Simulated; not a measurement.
# CdS: a single-point run

The task is a single-point run on CdS. The structure is shown as the input types it. The cell is built on a prototype (CsCl type) and needn't be the phase found in nature.

Program: an electronic-structure code. Level of theory: density functional or hybrid calculation with the settings of its input, plane waves (as first typed). These are calculated values, not measurements.

3 further runs of the same task are left out: 2 for a known fault of the program, 1 that didn't finish.

## (1) Starting point

The structure is cubic, space group Pm-3m (No. 221). The conventional cell has a = 3.387 Å, b = 3.387 Å, c = 3.387 Å, α = 90.00°, β = 90.00°, γ = 90.00°. Cd (site symmetry m-3m) is surrounded by 8 S at 2.93 Å. S (site symmetry m-3m) has 8 Cd at 2.93 Å as nearest neighbours.

As a file:

```xyz
2
Lattice="3.3869 0.0000 0.0000 0.0000 3.3869 0.0000 0.0000 0.0000 3.3869" Properties=species:S:1:pos:R:3 pbc="T T T"
Cd    0.0000    0.0000    0.0000
S     1.6935    1.6935    1.6935
```

## (2) The calculation

Contents of input.yaml:

```yaml
crystal:
  lattice:
    - [3.386908614, 0.0, 0.0]
    - [0.0, 3.386908614, 0.0]
    - [0.0, 0.0, 3.386908614]
  atoms:
    - { symbol: Cd, position: [0.0, 0.0, 0.0] }
    - { symbol: S, position: [0.5, 0.5, 0.5] }
kpoints:
  mp_grid: { grid: [6, 6, 6] }
hamiltonian:
  xc: pbesol
scf:
  occupations: { method: fermi_dirac, width: 0.02 }
  n_extra_bands: 4
  max_iter: 93
output:
  forces: true
  stress: true
  eigenvalues: true
basis:
  ecutwfc: 40
```

The run is started by

```sh
dft run input.yaml --threads 4 --pin off --max-ram 3686MiB --backend cpu --events-out ev --progress --plain --runs-dir out
```

Q: Will this input give a usable result? If not, why, and what should change?

The run converged and reported no error, with warnings (cutoff below recommended). It gives a pressure of -3942 GPa, which is large.

In the input, basis.ecutwfc is 40. With so few plane waves the basis is incomplete by a wide margin. The potentials' recommended cutoff is 420 eV.

To check: delete basis.ecutwfc (the default then holds).

Run times: of two timed runs behind this (inputs of 2 atoms), the shorter took 0.3 s of wall time and the longer 0.35 s, on 4 threads of Intel Xeon Platinum 8559C (Emerald Rapids). Among them: PBEsol single point, 0.35 s. The hosts were shared, and the program was a development build.
